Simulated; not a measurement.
Phonons of YC in the rocksalt structure

The computed numbers are results of PBEsol, scalar-relativistic (no spin polarisation) in a plane-wave PAW code at 420 eV, Gaussian smearing of 0.15 eV. The datasets are the program's generated set soft_2.

```
CELL_PARAMETERS angstrom
0.00000 2.51525 2.51525
2.51525 0.00000 2.51525
2.51525 2.51525 0.00000
ATOMIC_POSITIONS crystal
Y 0.50000 0.50000 0.50000
C 0.00000 0.00000 0.00000
```

The start was a prototype's sites filled with these elements, not a measured cell.

Force constants come from finite displacements in a 3×3×3 supercell (the unit cell's 12×12×12 k-mesh, folded to it); the long-range dipole term is not included. Points in reciprocal vectors of this cell: Γ = (0.000, 0.000, 0.000), X = (0.500, 0.000, 0.500), U = (0.625, 0.250, 0.625), K = (0.375, 0.375, 0.750), L = (0.500, 0.500, 0.500), W = (0.500, 0.250, 0.750).

Frequencies at the named points (cm⁻¹, imaginary ones negative):
| point | ω (cm⁻¹) |
| --- | --- |
| Γ | 0 0 0 349 349 349 |
| X | 133 133 235 326 326 408 |
| U | 147 183 214 300 350 379 |
| K | 147 183 214 300 350 379 |
| L | 153 153 216 277 277 426 |
| W | 170 196 196 307 358 358 |

Q: Is the structure dynamically stable along this path, and where does the spectrum end?

A: Yes: no branch is imaginary beyond numerical noise. The highest frequency is 426 cm⁻¹, at L. Points that don't fit the supercell are interpolated.

Q: What does the harmonic approximation give for the vibrational free energy, entropy and heat capacity?

A: Zero-point energy 46.8 meV/atom.
```tsv
T (K)	F_vib (meV/atom)	S (J/K per mole of atoms)	C_V (J/K per mole of atoms)
100	45.2	5.3	10.4
200	34.2	15.6	18.8
300	13.5	23.9	21.9
400	-14.8	30.4	23.1
500	-49.1	35.7	23.7
600	-88.4	40.0	24.1
700	-131.9	43.8	24.3
800	-178.9	47.0	24.5
900	-229.2	49.9	24.6
1000	-282.3	52.5	24.6
```

The highest mode, 426 cm⁻¹, is worth 610 K. At 300 K the heat capacity has reached 88 % of the classical limit 3R = 24.9 J/K per mole of atoms, since the stiffer modes are still partly frozen out.

The crystal is a metal or nearly so; low and unstable modes depend on mesh and smearing.

Run time: 3.1 min on 4 threads of Arm Neoverse V1, on a shared host, peak memory 4.9 GiB.

The cell is a metal with an odd number of electrons, and spin polarisation wasn't tried.
